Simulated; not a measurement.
Notes on NiBi

```
CELL_PARAMETERS angstrom
5.13528 0.00000 0.00000
0.00000 4.18700 0.00000
0.00000 0.00000 7.78512
ATOMIC_POSITIONS crystal
Bi 0.25000 0.50000 0.18132
Bi 0.75000 0.50000 0.81868
Ni 0.25000 0.00000 0.41838
Ni 0.75000 0.00000 0.58162
Bi 0.25000 0.00000 0.75927
Bi 0.75000 0.00000 0.24073
Ni 0.00000 0.50000 0.50000
Ni 0.50000 0.50000 0.50000
```

Single point with PBE, spin-orbit coupling. Cutoff 420 eV, PAW datasets, 5×6×3 Γ-centred k mesh, fermi-dirac filling (width 0.1 eV).

The state carries no moments; the state need not be the lowest.

- Charges: Bader charges in e: Ni -0.18 to -0.12, Bi +0.07 to +0.23. In the mean Bi gives up most and Ni takes most, against the order of Pauling's electronegativities.
- Forces: The largest is on Bi5 (and as large on other atoms): 0.69 eV/Å, components (0.00, 0.00, -0.69). It makes 0° with the line to a nearest neighbour, Ni3 at 2.65 Å, pointing towards it.
- Electronic structure: It is a metal, with about 7.7 states/eV a cell as the mean within 0.25 eV of the Fermi level, mostly Ni d (70 %) and Bi p (24 %).
- Stress: The pressure is -0.1 GPa (compression positive), so with the atoms held at these fractions the cell is close to zero pressure. The principal stresses -1.9, 0.7, 0.8 GPa differ, so its shape would change too.

Origin: a known structure type with other elements, at an estimated volume, so it need not be a known compound. Caveats: started without moments under time reversal, so no moment could form.

Time and hardware: the run behind this (8 atoms in its input) took 1.9 min of wall time on 4 threads (processor not recorded). The program was a development build.
